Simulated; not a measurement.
A series in volume per atom on As₂O₃

All results are calculated (development build). Equation of state of a cubic crystal from periodic Kohn-Sham density functional theory without spin; pressure corrected for the finite basis.

Cell of the first row (space group Pn-3m, No. 224):
```
cell vectors (Å)
   5.0395     0.0000     0.0000
   0.0000     5.0395     0.0000
   0.0000     0.0000     5.0395
atoms (fractions of the cell vectors)
As  0.25000  0.25000  0.25000
As  0.75000  0.75000  0.25000
As  0.75000  0.25000  0.75000
As  0.25000  0.75000  0.75000
O   0.50000  0.00000  0.00000
O   0.00000  0.50000  0.00000
O   0.00000  0.00000  0.50000
O   0.50000  0.50000  0.00000
O   0.50000  0.00000  0.50000
O   0.00000  0.50000  0.50000
```

Settings of every row: formula As2O3; structure type cubic X2O3; functional PBE; spin treatment none; k mesh 11x11x11; occupation method fermi-dirac; occupation width 0.061225619 eV; wave cutoff 700 eV; datasets soft-1 PAW; density cutoff ratio 4.

Limits: a cubic model structure, not a phase known at ambient conditions; modest k-mesh, values are not fully converged in k.

| row | volume per atom (Å³) | energy above lowest point (meV/atom) | pressure (GPa) |
| --- | --- | --- | --- |
| 1 | 12.799 | 2.03 | 2.59 |
| 2 | 13.06 | 0 | -0.052 |
| 3 | 13.321 | 2.06 | -2.441 |
| 4 | 13.582 | 7.83 | -4.598 |
| 5 | 13.844 | ? | ? |

Question: what energy above lowest point and pressure should row 5 give?

Worked fit of energy above lowest point. Take u = (V_r/V)^(2/3) − 1 with V_r = 13.191 Å³ an atom, which is twice the finite (Eulerian) strain; such expansions in the strain, on which the Birch-Murnaghan equation of state is built, carry the rest volume and the bulk modulus. The shown rows have u = 0.02032, 0.00668, -0.00652, -0.01929. Least squares give energy above lowest point = 0.547 − 158.12 × u + 11373.8 × u² meV/atom; a straight line predicts inner rows, each left out in turn, worse (root mean square 2.8 against 0.0035 meV/atom). All shown rows lie on it to the printed digit. Its lowest point lies at u = 0.0070, or V = 13.05 Å³ an atom, and the curvature there gives the bulk modulus at fixed shape and fractions, B = (4/9)(1 + u)² E″(u)/V = 126 GPa. The withheld row has u = -0.0317, so the fit gives 0.547 − 158.12 × (-0.0317) + 11373.8 × (-0.0317)² = 16.99 meV/atom.

The calculation gave 16.94 meV/atom. The fit lies 0.05 meV/atom (0.3 % of the column's range) above it; its largest miss of a shown row is 0.00 meV/atom. This row lies beyond the range of the fit.

Worked fit of pressure. Take u = (V_r/V)^(2/3) − 1 with V_r = 13.191 Å³ an atom, which is twice the finite (Eulerian) strain; such expansions in the strain, on which the Birch-Murnaghan equation of state is built, carry the rest volume and the bulk modulus. The shown rows have u = 0.02032, 0.00668, -0.00652, -0.01929. Least squares give pressure = −1.2814 + 180.978 × u + 469.4 × u² GPa; a straight line predicts inner rows, each left out in turn, worse (root mean square 0.12 against 0.001 GPa). All shown rows lie on it to the printed digit. The pressure vanishes at u = 0.0070, or V = 13.05 Å³ an atom, and there the bulk modulus at fixed shape and fractions is B = −V dP/dV = (2/3)(1 + u) dP/du = 126 GPa. The withheld row has u = -0.0317, so the fit gives −1.2814 + 180.978 × (-0.0317) + 469.4 × (-0.0317)² = -6.547 GPa.

The calculation gave -6.545 GPa. The fit lies 0.002 GPa (0.022 % of the column's range) below it; its largest miss of a shown row is 0.000 GPa. This row lies beyond the range of the fit.
